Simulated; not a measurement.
An input:

```yaml
crystal:
  lattice:
    - [-2.2177580097, 2.2177580097, 2.2177580097]
    - [2.2177580097, -2.2177580097, 2.2177580097]
    - [2.2177580097, 2.2177580097, -2.2177580097]
  atoms:
    - { symbol: Ca, position: [0.0, 0.0, 0.0] }
hamiltonian:
  xc: rpbe
  pseudopotentials:
    kind: paw
    paw:
      Ca: "pseudopotentials/Ca.paw"
basis:
  ecutwfc: 420
  fft_grid_basis: typed
kpoints:
  mp_grid: { grid: [10, 10, 10], shift: [0, 0, 0] }
magnetization:
  spin_polarized: false
scf:
  occupations: { method: fermi_dirac, width: 0.1 }
relax:
  max_steps: 60
  f_tol: 0.01
  cell: {}
```

Output

```
Engine: dft, aarch64-unknown-linux-gnu
Pseudopotentials: kind: paw
Pseudopotential: Ca, paw, valence charge 10, recommended cutoff 420 eV (normal) 
Functional definition: RPBE
  parameter kappa = 0.804
  parameter beta = 0.06672455060314922
  exchange = rpbe_x(kappa = kappa, mu = beta*pi^2/3)
  correlation = pbe_c(beta = beta)
Crystal: 1 atoms, lattice volume = 43.632 Å³
Basis set: ecut = 420 eV, 887 PW (Γ), exchange–correlation on 54×54×54 points (8 copies of the dense FFT grid, shifted against one another)
Bands: 9, of which v1, the nominal top of the filled ones, is band 5 counted from 1 (4 counted from 0)
Symmetry: 48 space group operations
Space group: Im-3m (ITA 229), of the structure as read, at distance tolerance 3.5e-5 Å
k-points: 47 of 1000
Non-local potential: Ca, projectors of the file, l = 0: 3, l = 1: 2, l = 2: 2
PAW form: soft (Blöchl's): semilocal exchange-correlation on the pseudo side does not see the compensation charge
PAW frozen core: Ca, regenerated for the run's functional, and the local potential with it (the file was generated under x = pbe(κ = 0.804, μ = 0.2195149727645171), c = pbe(β = 0.06672455060314922))
PAW one-centre angular grid: Ca, 110 points (default); XC on 64 Gauss nodes
Initial density: superposition of atomic densities (neutral atoms: chi_scale 0, normalization atom), corrected by the library's trained network
Initial wavefunctions: pseudopotential atomic-orbital guess
Functional: x = rpbe, c = pbe(β = 0.06672455060314922)
SCF iter   1: F=—  HF=-1821.223005 eV  |F-HF|=—  |Δ(HF+E_count)|=         —  Δρ=1.72e-3  dr2=1.08e-3  ethr=1.77e-3  ⟨swp⟩=5.9  Hψ=3442  notcnv=0
SCF iter   2: F=—  HF=-1821.223517 eV  |F-HF|=—  |Δ(HF+E_count)|=   5.13e-4  Δρ=1.07e-3  dr2=4.90e-4  ethr=1.08e-5  ⟨swp⟩=2.1  Hψ=938  notcnv=0
SCF iter   3: F=—  HF=-1821.223838 eV  |F-HF|=—  |Δ(HF+E_count)|=   3.21e-4  Δρ=1.96e-4  dr2=2.24e-5  ethr=4.90e-6  ⟨swp⟩=2.8  Hψ=620  notcnv=0
SCF iter   4: F=—  HF=-1821.223840 eV  |F-HF|=—  |Δ(HF+E_count)|=   1.73e-6  Δρ=4.88e-5  dr2=3.09e-7  ethr=2.24e-7  ⟨swp⟩=2.0  Hψ=550  notcnv=0
iter 5 did not close the SCF: its close was put off for the readings that it lacked (scf_convergence_deferred on its scf_iter line)
SCF iter   5: F=-1821.223841 eV  HF=-1821.223841 eV  |F-HF|=1.46e-8  |Δ(HF+E_count)|=   1.04e-6  Δρ=5.19e-6  dr2=4.03e-9  ethr=3.09e-9  ⟨swp⟩=2.1  Hψ=632  notcnv=0
SCF iter   6: F=-1821.223841 eV  HF=-1821.223841 eV  |F-HF|=4.32e-11  |Δ(HF+E_count)|=   1.55e-8  Δρ=5.87e-7  dr2=1.68e-10  ethr=4.03e-11  ⟨swp⟩=2.0  Hψ=1395  notcnv=0
SCF 1 converged in 6 iterations: F = -1821.223841 eV  dr2 = 1.68e-10
relax step   1: F+E_penalty+E_count = -1821.22384123 eV  Δ(F+E_penalty+E_count) = +0.000e0 eV  max|allowed force component| = 0.000e0 eV/Å  Δτ_max = 0.0000 Å  P = +0.317 GPa  Ω = 43.632 Å³  (6 SCF iters, dr2 threshold 1.00e-7 eV, accepted)
Crystal: 1 atoms, lattice volume = 43.982 Å³
Initial density: handed on by an earlier stage of this run
Initial wavefunctions: those handed on with the density
iter 1 solved again at ethr=1.25e-7 eV; its pass at ethr=3.10e-3 eV (dr2=1.25e-5 eV) is discarded
SCF iter   1: F=—  HF=-1821.224363 eV  |F-HF|=—  |Δ(HF+E_count)|=         —  Δρ=9.98e-5  dr2=6.53e-6  ethr=1.25e-7  ⟨swp⟩=2.0  Hψ=3583  notcnv=0
SCF iter   2: F=—  HF=-1821.224365 eV  |F-HF|=—  |Δ(HF+E_count)|=   2.00e-6  Δρ=6.77e-5  dr2=2.82e-6  ethr=6.53e-8  ⟨swp⟩=1.2  Hψ=439  notcnv=0
SCF iter   3: F=-1821.224365 eV  HF=-1821.224365 eV  |F-HF|=1.91e-8  |Δ(HF+E_count)|=   1.55e-8  Δρ=1.10e-5  dr2=6.51e-8  ethr=1.00e-9  ⟨swp⟩=2.5  Hψ=1598  notcnv=0
SCF 2 converged in 3 iterations: F = -1821.224365 eV  dr2 = 6.51e-8
relax step   2: F+E_penalty+E_count = -1821.22436529 eV  Δ(F+E_penalty+E_count) = -5.241e-4 eV  max|allowed force component| = 0.000e0 eV/Å  Δτ_max = 0.0000 Å  P = +0.182 GPa  Ω = 43.982 Å³  energy of the carried Pulay correction = -1.987e-5 eV  (3 SCF iters, dr2 threshold 1.00e-7 eV, accepted)
Crystal: 1 atoms, lattice volume = 44.462 Å³
iter 1 solved again at ethr=2.50e-7 eV; its pass at ethr=3.10e-3 eV (dr2=2.50e-5 eV) is discarded
SCF iter   1: F=—  HF=-1821.224613 eV  |F-HF|=—  |Δ(HF+E_count)|=         —  Δρ=1.43e-4  dr2=1.37e-5  ethr=2.50e-7  ⟨swp⟩=2.0  Hψ=3584  notcnv=0
SCF iter   2: F=—  HF=-1821.224615 eV  |F-HF|=—  |Δ(HF+E_count)|=   2.14e-6  Δρ=9.73e-5  dr2=6.04e-6  ethr=1.37e-7  ⟨swp⟩=1.1  Hψ=434  notcnv=0
SCF iter   3: F=—  HF=-1821.224615 eV  |F-HF|=—  |Δ(HF+E_count)|=   1.07e-8  Δρ=1.44e-5  dr2=1.12e-7  ethr=6.04e-8  ⟨swp⟩=3.0  Hψ=717  notcnv=0
SCF iter   4: F=-1821.224615 eV  HF=-1821.224615 eV  |F-HF|=3.60e-9  |Δ(HF+E_count)|=   4.51e-8  Δρ=2.61e-6  dr2=1.85e-9  ethr=8.26e-10  ⟨swp⟩=3.8  Hψ=1158  notcnv=0
SCF 3 converged in 4 iterations: F = -1821.224615 eV  dr2 = 1.85e-9
relax step   3: F+E_penalty+E_count = -1821.22461483 eV  Δ(F+E_penalty+E_count) = -2.495e-4 eV  max|allowed force component| = 0.000e0 eV/Å  Δτ_max = 0.0000 Å  P = +0.004 GPa  Ω = 44.462 Å³  energy of the carried Pulay correction = -4.672e-5 eV  (4 SCF iters, dr2 threshold 8.26e-8 eV, accepted)
Initial wavefunctions: pseudopotential atomic-orbital guess (no wavefunctions were taken with the density)
iter 1 solved again at ethr=3.36e-8 eV; its pass at ethr=3.10e-3 eV (dr2=3.36e-6 eV) is discarded
SCF iter   1: F=—  HF=-1821.224662 eV  |F-HF|=—  |Δ(HF+E_count)|=         —  Δρ=2.32e-5  dr2=3.22e-8  ethr=3.36e-8  ⟨swp⟩=3.3  Hψ=4790  notcnv=0
SCF iter   2: F=—  HF=-1821.224665 eV  |F-HF|=—  |Δ(HF+E_count)|=   3.10e-6  Δρ=1.19e-5  dr2=8.45e-9  ethr=3.22e-10  ⟨swp⟩=1.9  Hψ=591  notcnv=0
SCF iter   3: F=—  HF=-1821.224665 eV  |F-HF|=—  |Δ(HF+E_count)|=   3.49e-8  Δρ=5.32e-7  dr2=1.25e-10  ethr=8.45e-11  ⟨swp⟩=2.2  Hψ=644  notcnv=0
SCF iter   4: F=—  HF=-1821.224665 eV  |F-HF|=—  |Δ(HF+E_count)|=  1.01e-10  Δρ=1.90e-7  dr2=2.21e-11  ethr=1.00e-12  ⟨swp⟩=5.0  Hψ=1522  notcnv=0
SCF iter   5: F=-1821.224665 eV  HF=-1821.224665 eV  |F-HF|=4.55e-13  |Δ(HF+E_count)|=  8.19e-12  Δρ=3.74e-8  dr2=8.58e-13  ethr=1.00e-12  ⟨swp⟩=4.6  Hψ=1416  notcnv=0
SCF 4 converged in 5 iterations: F = -1821.224665 eV  dr2 = 8.58e-13
relax step   4: F+E_penalty+E_count = -1821.22466474 eV  Δ(F+E_penalty+E_count) = -4.991e-5 eV  max|allowed force component| = 0.000e0 eV/Å  Δτ_max = 0.0000 Å  P = +0.004 GPa  Ω = 44.462 Å³  stress off target by 4.17e-3 GPa  SCF on the basis re-selected at this cell (its energy is not comparable with the rows above)  (5 SCF iters)
basis re-selected at this cell: Δ(F+E_penalty+E_count) = -4.991e-5 eV, ΔP = +0.000 GPa vs the last step (what re-selecting the basis moved, of the pressure what is left beyond the Pulay correction that the steps carried, after the strain that the cell walked since its last selection, with what the two solves' SCF thresholds leave and, on support functions, any second-order correction that the steps lacked; it is no measure of the basis error at this ecutwfc). This SCF's stress stands 4.17e-3 GPa from its target on what of the cell is left free (relax.cell.stress_tol is 5.00e-2 GPa) and its largest allowed force component is 0.00e0 eV/Å (relax.f_tol is 1.00e-2 eV/Å): within both
SCF converged after 5 iterations
Free energy (F): -1821.224665 eV
Harris-Foulkes:  -1821.224665 eV  (|F-HF|=4.55e-13)
Internal energy: -1821.178338 eV  (E = F + TS)
E sigma→0 (E₀):  -1821.201501 eV
Entropy (-TS):   -0.046327 eV (-46.327 meV/atom)
Fermi energy:    4.724479 eV
--- Per-component energies (eV) ---
  E_band       = -179.244011
  E_kinetic    = 275.297404
  E_local      = -863.361641  (includes V_loc(G=0)·N_el)
  E_nonlocal   = 62.468476
  E_hartree    = 289.774267
  E_xc         = -136.375843
  E_vxc        = -169.355459  (∫ρ·V_xc dr)
  E_paw        = -861.903023  (= ΣΔE_a)
  E_vpaw       = -63.841345  (= ΣTr[D̂ρ^β])
  E_aug_tail   = -0.000006  (compensation charges beyond the density's cutoff)
  E_ewald      = -587.026731
  E_core_change = -0.051242  (= ΣΔE_core)
  E_smearing   = -0.046327  (= −TS)
  E_closure    = -0.000000  (closes the sum)
  Σ components = -1821.224665   (vs F -1821.224665, Δ=0.00e0)
--- Forces (eV/Å), atoms counted from 1 ---
  atom   1  Ca     0.00000000    -0.00000000     0.00000000
  max |Σ_I F_I| component: 8.55e-31 eV/Å
--- Stress (GPa, compression-positive) ---
        0.004170       0.000000      -0.000000
       -0.000000       0.004170       0.000000
       -0.000000       0.000000       0.004170
  P = ⅓ Tr σ = 0.0042 GPa (0.042 kbar)
--- Relaxed structure (3 steps of the walk, 3 accepted, 1 SCFs on fresh bases) ---
  F+E_penalty+E_count = -1821.22466474 eV   max|allowed force component| = 0.000e0 eV/Å   (the final SCF, on the basis selected at the relaxed cell)
  cell:  # Å, volume = 44.4623 Å³
    - [-2.2317412790536695, 2.2317412790536695, 2.2317412790536695]
    - [2.2317412790536695, -2.2317412790536695, 2.2317412790536695]
    - [2.2317412790536695, 2.2317412790536695, -2.2317412790536695]
  atoms:
    - { symbol: Ca, position: [0.0, 0.0, 0.0] }
```

The RPBE relaxation behind this took 1.7 s (wall time) on 2 threads (processor not recorded). The program was a development build.
